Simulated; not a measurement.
# YbSn3 (AuCu3 type): zero-pressure volume and bulk modulus with LDA

One table from this session's results is given with a row withheld; the runs are named, their logs left out.

Program: an electronic-structure code. Level of theory: DFT LDA, scalar-relativistic, plane waves, PAW. These are calculated values, not measurements.

## The system as given

Symmetry: Pm-3m, No. 221, cubic system. The conventional cell has a = 4.683 Å, b = 4.683 Å, c = 4.683 Å, α = 90.00°, β = 90.00°, γ = 90.00°. Around Yb (site symmetry m-3m) lie 12 Sn at 3.31 Å. Around Sn (site symmetry 4/mmm) lie 4 Yb at 3.31 Å and 8 Sn at 3.31 Å.

As a file:

```cif
data_structure
_symmetry_space_group_name_H-M 'P 1'
_symmetry_Int_Tables_number 1
_cell_length_a 4.6830
_cell_length_b 4.6830
_cell_length_c 4.6830
_cell_angle_alpha 90.000
_cell_angle_beta 90.000
_cell_angle_gamma 90.000
_cell_volume 102.70
loop_
_atom_site_label
_atom_site_type_symbol
_atom_site_fract_x
_atom_site_fract_y
_atom_site_fract_z
_atom_site_occupancy
Yb1 Yb 0.00000 0.00000 0.00000 1
Sn1 Sn 0.00000 0.50000 0.50000 1
Sn2 Sn 0.50000 0.50000 0.00000 1
Sn3 Sn 0.50000 0.00000 0.50000 1
```

At PBE, an earlier run found 1.45 GPa for this cell of 25.675 Å³/atom (6×6×6 mesh), a metal on this mesh.

The first run:

Input file input.yaml:

```yaml
crystal:
  lattice:
    - [4.6829987842, 0.0, 0.0]
    - [0.0, 4.6829987842, 0.0]
    - [0.0, 0.0, 4.6829987842]
  atoms:
    - { symbol: Yb, position: [0.0, 0.0, 0.0] }
    - { symbol: Sn, position: [0.0, 0.5, 0.5] }
    - { symbol: Sn, position: [0.5, 0.5, 0.0] }
    - { symbol: Sn, position: [0.5, 0.0, 0.5] }
basis:
  ecutwfc: 420
  ecutrho_ratio: 4
kpoints:
  mp_grid: { grid: [6, 6, 6] }
hamiltonian:
  xc: lda
scf:
  occupations: { method: gaussian, width: 0.05 }
output:
  forces: true
  stress: true
  eigenvalues: true
```

Command:

```sh
> dft run input.yaml --threads 4 --pin off --max-ram 6144MiB --backend cpu --events-out ev --progress --plain --runs-dir out
```

Steps of the session up to this table: At the given cell; Stepping to 25.083 Å³/atom; Stepping to 23.891 Å³/atom; Stepping to 23.950 Å³/atom; Volume × 0.98 of the new zero; Volume × 1.02 of the new zero; Volume × 0.96 of the new zero; Volume × 1.04 of the new zero.

One table of the session follows, with a row left open; its other results are not shown here.

```
volume (Å³/atom)  energy (meV/atom)  pressure (GPa)
          22.992               8.33            2.90
          23.471               1.94            1.36
          23.950               0.00           -0.01
          24.429                  ?               ?
          24.908               7.19           -2.15
```

Q: Estimate the row for volume (Å³/atom) = 24.429 from the others.

Worked estimate for «energy (meV/atom)». A straight line through the neighbours (23.950, 0.00) and (24.908, 7.19) gives 0.00 + (7.19 − 0.00) × (24.429 − 23.950) / (24.908 − 23.950) = 3.59; a parabola fitted to 3 rows on both sides gives 1.75.

As computed: energy (meV/atom): 1.99; pressure (GPa): -1.19. In «energy (meV/atom)» the line misses by +1.60 and the parabola by -0.24.

volume (Å³/atom), energy (meV/atom) and a bar:
```
    22.99        8.3 ##############################
    23.47        1.9 #######
    23.95        0.0 
    24.43        2.0 #######
    24.91        7.2 ##########################
```

To keep in mind: Spin–orbit coupling is left out, though the cell holds Yb; it can open a gap where p bands cross.

Wall time of the runs with 4 atoms in the input, where recorded: LDA single point (8 runs), 1.3 to 1.4 s each; PBE single point, 1.6 s. They ran on 4 threads of Arm Neoverse V2. Each time covers all that its run computed. The hosts were shared with other jobs. The program was a development build.
